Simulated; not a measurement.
## Two states of MnO2

```
O Mn
1.0
     4.22808    0.00000    0.00000
     0.00000    4.22808    0.00000
     0.00000    0.00000    2.84479
O Mn
4 2
Direct
  0.30570 0.30570 0.00000
  0.19430 0.80570 0.50000
  0.69430 0.69430 0.00000
  0.80570 0.19430 0.50000
  0.00000 0.00000 0.00000
  0.50000 0.50000 0.50000
```

The numbers come from plane-wave PAW DFT: r2SCAN, with U_eff = 5.64 eV on Mn d, V = 0.63 eV between Mn d and O p within 2.193 Å (all-electron-ortho-atomic projectors), 500 eV, 5×5×8 Γ-centred k points, methfessel-paxton occupations (width 0.0152 eV). Nothing was relaxed.

State A: Mn5 down, Mn6 down (collinear spin). State B: Mn5 down, Mn6 up (collinear spin).

Question: Compare the two self-consistent states.

Answer: State B is lower by 6.5 meV an atom at zero smearing.

| state | free energy (meV/atom) | largest moment in a small sphere (μB) | net moment (μB/cell) | gap on mesh (eV) | pressure (GPa) | largest force (eV/Å) |
| --- | --- | --- | --- | --- | --- | --- |
| A | 6.5 | 2.65 | 6.00 | 0.21 | 33.2 | 0.24 |
| B | 0.0 | 2.57 | 0.00 | 1.27 | 31.4 | 0.22 |

Origin: a known structure type with other elements, at an estimated volume, so it need not be a known compound. Caveats: atoms or cell far from equilibrium; an odd or shifted mesh can miss the band edges, so this level's true gap may be smaller.

Cost: of two timed runs behind this (inputs of 6 atoms), the shorter took 83 s of wall time and the longer 3 min, on one thread (processor not recorded). The program was a development build.
